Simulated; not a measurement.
The alloy (Mg,Cd)Te on the zincblende lattice, x the share of Cd, all cells relaxed with r2SCAN. No spin polarisation and no zero-point or thermal terms; whether a cell exists isn't addressed.

End members: MgTe (x = 0) with 33.80 Å³ an atom and an HSE06 gap of 3.27 eV (Γ); CdTe (x = 1) with 35.29 Å³ and 1.53 eV (Γ). An ordered cell: MgCdTe2 (R3m, 4 atoms, x = 0.500).

Problem. What volume does Vegard's law give at x = 0.500, and how far is the ordered cell from it?

Solution. Lengths go as V^(1/3): 3.2332 and 3.2801 Å at the ends, so (1 − x) × 3.2332 + x × 3.2801 = 3.2567 Å and V = 34.54 Å³ an atom. The relaxed cell has 34.51 Å³, -0.1 % from Vegard's value.

Problem. The HSE06 gap of that cell is 2.17 eV (Γ). What bowing does it imply?

Solution. The straight line gives (1 − x) × 3.27 + x × 1.53 = 2.400 eV, so b = (2.400 − 2.17)/(x(1 − x)) = +0.230/0.2500 = 0.92 eV. It belongs to this ordering; a random alloy can bow more or less.

No spin-orbit coupling is included; it can move band edges with weight on the heavy atoms by tenths of an eV.

The meshes of the hybrids are coarse, so their gaps aren't converged to the digits shown.

Time and hardware: 13 timed runs behind this (inputs of 2 to 4 atoms) took 2.5 s to 3.4 min of wall time each (median 17 s), on 2 to 4 threads of Arm Neoverse V1 or Arm Neoverse V2. The hosts were shared, so the times are rough. The program was a development build.
